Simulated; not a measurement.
**Cd₄O₃, before and after**

The guess for Cd₄O₃ was made by a generator: species swapped into a database cell of Si3As4 (P-43m, No. 215), with O on the Si sites and Cd on the As sites. The dimensions are guesses.

POSCAR.start

```
Cd O
1.0
     5.09353    0.00000    0.00000
     0.00000    5.09353    0.00000
     0.00000    0.00000    5.09353
Cd O
4 3
Direct
  0.72378 0.27622 0.27622
  0.27622 0.72378 0.27622
  0.27622 0.27622 0.72378
  0.72378 0.72378 0.72378
  0.00000 0.00000 0.50000
  0.50000 0.00000 0.00000
  0.00000 0.50000 0.00000
```

Method: DFT PBE, scalar-relativistic, plane waves, PAW. Cutoff 420 eV, Gaussian smearing, Γ-centred meshes. Cell and atoms relax first on a coarse mesh, the cell is then made exact in the group found at 0.06 to 0.08 Å, and last on a converged mesh; the steps can't lower the symmetry of their start. No spin polarisation.

POSCAR.end

```
Cd O
1.0
     4.92566    0.00000    0.00000
     0.00000    4.92566    0.00000
     0.00000    0.00000    4.92566
Cd O
4 3
Direct
  0.72318 0.27682 0.27682
  0.27682 0.72318 0.27682
  0.27682 0.27682 0.72318
  0.72318 0.72318 0.72318
  0.00000 0.00000 0.50000
  0.50000 0.00000 0.00000
  0.00000 0.50000 0.00000
```

The symmetry stays P-43m (No. 215). The volume per atom shrinks by 9.6 %, from 18.9 to 17.1 Å³. The shortest distance goes from 2.29 Å (Cd–O) to 2.22 Å (Cd–O).

* Volume per atom: 17.07 Å³
* Density: 6.91 g/cm³
* Formation energy: −0.820 eV/atom
* Gap on the 8×8×8 mesh of the 7-atom cell: 0.42 eV

Formation energies are uncorrected and refer to the elements' standard structures at the same level (O₂ as a molecule). A negative formation energy is needed for stability but isn't enough: competing phases decide.

The last run used Gaussian smearing of 0.02 eV. Kohn–Sham gaps at this level usually fall short of measured ones. A later test with randomly moved atoms came back to the same energy, though modes that don't fit the test's cell weren't probed.

Time and hardware: of two of the runs behind this (PBE cell relaxation; inputs of 7 atoms), the shorter took 11 s of wall time and the longer 2.1 min, on one thread of Arm Neoverse V2. Launch command: `dft run input.yaml --threads 1 --pin off --max-ram 2560MiB --backend cpu --events-out ev --progress --plain --runs-dir out`. The hosts were shared, so the times are rough. The program was a development build.
